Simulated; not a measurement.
## Zr started on a Sn site in rocksalt SnTe, 64 atoms, charge 0

All numbers come from an electronic-structure code (PAW, plane waves, no spin–orbit coupling) at the single k point (¼, ¼, ¼) without its symmetry partners. The atoms were relaxed with PBEsol in a fixed cell; other functionals are single points on those atoms unless said otherwise. The valence top and gap of the host come from the perfect supercell at Γ, which can miss a band edge that doesn't fold there, PBEsol gap 0.17 eV, r²SCAN gap 0.02 eV.

Cell: a = 12.569 Å, b = 12.569 Å, c = 12.569 Å, α = 90.00°, β = 90.00°, γ = 90.00°.

Nearest atoms after relaxation, from the placed atom (for vacancies from the middle of the vacant sites): Te at 2.95 Å, Te at 2.95 Å, Te at 2.96 Å, Te at 2.96 Å, Te at 2.96 Å, Te at 2.96 Å.

Chemical potentials μ are those of reference phases of the elements at zero temperature by the same functional (the usual solids, diamond for C, grey Sn, and the molecules H2, N2, O2, F2, Cl2, Br2 and S8).

| functional | E(defect) − E(host) − Σ nμ + q·E_VBM (eV) | monopole (eV) | alignment (eV) | formation energy at E_F = VBM (eV) | moment (μB) | wall time, shared host |
| --- | --- | --- | --- | --- | --- | --- |
| PBEsol | 0.02 | 0.00 | 0.00 | 0.02 | 1.9 | 21 s on NVIDIA GB200 (relaxation) |
| r²SCAN | -0.37 | 0.00 | 0.00 | -0.37 | 2.0 | 78 s on NVIDIA GB200 |

r²SCAN one-electron levels near the gap (the ten most localised at most), from the host's valence top:

| level (eV) | spin | filling | atoms sharing it | element of the atom with most weight |
| --- | --- | --- | --- | --- |
| 0.29 | up | 1.00 | 4.8 | Zr |

All elements are taken at their own reference at once; growth conditions shift these energies, within the limits that competing phases set.

One k point and a cell of this size can leave errors of several tenths of an eV in such numbers.
